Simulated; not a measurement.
Mg2Si built on the antifluorite prototype, relaxed with r2SCAN. The symmetry is Fm-3m (No. 225, cubic); conventional cell a = 6.338 Å, 21.22 Å³ an atom. Around Si lie 8 Mg at 2.74 Å; around Mg lie 4 Si at 2.74 Å.

The axes x, y and z are those of this cell:
```
CELL_PARAMETERS angstrom
0.00000 3.16896 3.16896
3.16896 0.00000 3.16896
3.16896 3.16896 0.00000
ATOMIC_POSITIONS crystal
Si 0.00000 0.00000 0.00000
Mg 0.25000 0.25000 0.25000
Mg 0.75000 0.75000 0.75000
```

Unstrained: With r2SCAN the valence top lies at Γ and the conduction bottom at X, 0.445 eV higher; the smallest vertical gap, at X, is 2.481 eV. HSE06 gives an indirect gap of 0.562 eV, from Γ to X; the least direct gap is 2.538 eV at Γ. Meshes: r2SCAN 8×8×8, HSE06 6×6×6. Strains are changes of length per length. After each strain the atoms were relaxed again with r2SCAN within the symmetry that the strain leaves, so tilts or polar shifts that break it weren't tested; points keep the names that they have in the unstrained zone. Spin-unpolarised throughout; all numbers are computed.

Q: Estimate what uniaxial +5.06 % along x, other directions held does to the gap.

A: r2SCAN: the gap goes from 0.445 to 0.345 eV (-0.100 eV); with r2SCAN the top three valence levels at Γ, degenerate before, become 2+1 from the top over 239 meV. HSE06: the gap goes from 0.562 to 0.462 eV (-0.100 eV). The r2SCAN energy rises by 20.3 meV an atom.

Q: Apply uniaxial -4.62 % along [111], other directions held. How far does the gap move, against the unstrained cell?

A: r2SCAN: the gap goes from 0.445 to 0.111 eV (-0.334 eV); so small a gap is at the limit of these settings; with r2SCAN the top three valence levels at Γ, degenerate before, become 1+2 from the top over 282 meV. HSE06: the gap goes from 0.562 to 0.237 eV (-0.325 eV). The r2SCAN energy rises by 19.5 meV an atom.

Q: One strain changed the r2SCAN stress by xx -5.29, yy -5.29, zz -5.29 GPa (compression positive) and the gap by +0.111 eV (r2SCAN), +0.105 eV (HSE06). Which kind of strain was it, and roughly how large?

A: Isotropic +3.88 % on every length. The pattern of the stress gives the kind; the size needs the stiffness, so it is an estimate.

Gaps or overlaps of about a tenth of an eV are at the limit of these meshes: between the points read a gap can be smaller or closed.

The meshes of the hybrids are coarse, so their gaps aren't converged to the digits shown.

The splittings at Γ are without spin-orbit coupling, which regroups them where it is of like size or larger.

Wall-clock times with 3 atoms in the input: r2SCAN single point (4 runs), 1.8 to 6.2 s each; HSE06 single point (4 runs), 29 to 83 s each. They ran on 2 to 4 threads (processor not recorded). The times give a sense of scale, and aren't a controlled comparison. The program was a development build.
